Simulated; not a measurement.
## HfOs: start and end of a relaxation

A trial structure of HfOs was built thus: random cell by space group and Wyckoff sites (P6/mmm, No. 191). Lengths were set from tabulated atomic sizes, so they are only a guess.

start.cif

```cif
data_structure
_symmetry_space_group_name_H-M 'P 1'
_symmetry_Int_Tables_number 1
_cell_length_a 4.0784
_cell_length_b 4.0784
_cell_length_c 5.4311
_cell_angle_alpha 90.000
_cell_angle_beta 90.000
_cell_angle_gamma 120.000
_cell_volume 78.23
loop_
_atom_site_label
_atom_site_type_symbol
_atom_site_fract_x
_atom_site_fract_y
_atom_site_fract_z
_atom_site_occupancy
Hf1 Hf 0.33333 0.66667 0.00000 1
Hf2 Hf 0.66667 0.33333 0.00000 1
Os1 Os 0.00000 0.00000 0.69755 1
Os2 Os 0.00000 0.00000 0.30245 1
```

These are results of DFT PBE, scalar-relativistic, plane waves, PAW, not measurements. Cutoff 420 eV, Gaussian smearing, Γ-centred meshes. Cell and atoms relax first on a coarse mesh and then on a finer one. In between, the cell is made exact in the group found at 0.06 Å. In metals the finer mesh still leaves noise of several meV/atom or more. The steps can't lower the symmetry of their start. No spin polarisation in the relaxation; trial moments died out in a coarse test.

end.cif

```cif
data_structure
_symmetry_space_group_name_H-M 'P 1'
_symmetry_Int_Tables_number 1
_cell_length_a 4.6657
_cell_length_b 4.6657
_cell_length_c 4.7851
_cell_angle_alpha 90.000
_cell_angle_beta 90.000
_cell_angle_gamma 120.000
_cell_volume 90.21
loop_
_atom_site_label
_atom_site_type_symbol
_atom_site_fract_x
_atom_site_fract_y
_atom_site_fract_z
_atom_site_occupancy
Hf1 Hf 0.33333 0.66667 0.00000 1
Hf2 Hf 0.66667 0.33333 0.00000 1
Os1 Os 0.00000 0.00000 0.74230 1
Os2 Os 0.00000 0.00000 0.25770 1
```

The symmetry stays P6/mmm (No. 191). The volume per atom grows by 15.3 %, from 19.6 to 22.6 Å³. The shortest distance goes from 2.15 Å (Os–Os) to 2.32 Å (Os–Os). The ratio c/a of the conventional cell changes by a factor of 0.77. The energy falls by about 0.94 eV/atom (the start's value is from the coarse mesh).

* Volume per atom: 22.55 Å³
* Density: 13.57 g/cm³
* Formation energy: +0.92 eV/atom
* Gap on the 12×12×10 mesh of the 4-atom cell: 0 eV (a metal)

The zero of energy is the elements' standard structures at the same level; no fitted shifts are applied. The separate elements lie lower, so it is unstable against them.

The last run used Gaussian smearing of 0.10 eV. Spin–orbit coupling, which can matter for Hf and Os, is left out. A structure relaxed within its symmetry needn't be a true minimum. In all, the 3 runs took 2.4 min on 1 thread of Arm Neoverse V2, on a shared host. Another cell of HfOs relaxed alike, in Fm-3m, lies 0.57 eV/atom lower, so this cell isn't the stable form at this level.
